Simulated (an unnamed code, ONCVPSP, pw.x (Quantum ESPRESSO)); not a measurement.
Equation-of-state test of one ONCV potential (zirconium)

Zr, optimised norm-conserving Vanderbilt (ONCV), made with ONCVPSP 4.0.1.1 (patched build) (PBE, scalar-relativistic). Core [Ar] 3d10, reference 4s2 4p6 4d2 (charge +2). Waves: 4s: rc 1.85 bohr, ncon 3, nbas 7, qcut 5.9 1/bohr, 3 projectors, debl 1.1 Ha; 4p: rc 1.75 bohr, ncon 3, nbas 7, qcut 6.3 1/bohr, 2 projectors, debl 2 Ha; 4d: rc 2.25 bohr, ncon 4, nbas 8, qcut 7 1/bohr, 2 projectors, debl 2.7 Ha. Local part: polynomial inside 1.45 bohr (lpopt 5, dvloc0 0 Ha). Core correction: Teter function, fcfact 2.5, rcfact 1.25.

In the s channel the program set the typed energies aside and used -2.535, 0.250, 1.350 Ha.

Atomic tests: cutoffs needed: 15 Ha and 18 Ha (the cutoffs (Ha) at which the residual kinetic energy of the hardest occupied pseudo-wave falls to 1 and 0.1 mHa per electron); ghost test: no bound ghost flagged; GHOST(+) flagged for s at 262.5 eV; largest excitation error: -7.8 meV (all-electron minus pseudo) for 4s2 4p6 4d1 5s2, out of 4 test configurations.

Crystal test: fcc Zr in pw.x 7.5, no spin, 13³ k-points, Fermi–Dirac smearing 0.01 Ry, cutoffs 50/200 Ry. The reference is all-electron LAPW (unnamed code) with the same functional, mesh and smearing; V0 and B0 come from Birch–Murnaghan fits to the pressures at five volumes. Errors are pseudo minus all-electron; Δ is the rms difference of the E(V) curves that follow from these fits, minima aligned, over ±6 % about the mean V0. Mesh and smearing are coarse, so the numbers serve the comparison and aren't converged zero-temperature values; the lattice is a test structure that the element need not adopt.

All-electron: a0 = 4.534 Å (V0 = 23.31 Å³/atom), B0 = 89.0 GPa.

**Question.** How far does the potential miss the all-electron equation of state?

**Answer.** mean pressure error (GPa): +0.03; a0 (Å): 4.535; a0 error (%): +0.01; B0 error (%): +0.0; Δ (meV/atom): 0.2.

| V (Å³/atom) | P all-electron (GPa) | P pseudo (GPa) |
| --- | --- | --- |
| 22.068 | 5.32 | 5.36 |
| 22.648 | 2.68 | 2.72 |
| 23.229 | 0.31 | 0.34 |
| 23.810 | -1.83 | -1.80 |
| 24.390 | -3.75 | -3.72 |

**Question.** At the middle volume, how do free energy and pressure move when the wave cutoff is lowered (ecutrho kept at four times it)?

**Answer.**

| cutoff (Ry) | shift of F (meV/atom) | shift of P (GPa) |
| --- | --- | --- |
| 22 | +491.9 | -14.15 |
| 30 | +47.8 | -2.00 |
| 40 | +1.4 | -0.10 |

The run at the middle volume (84 k-points, 9 iterations) took about 10 s on one core of a shared host (AMD EPYC 9R45 96-Core Processor, 96 threads, 376 GiB, load 75).
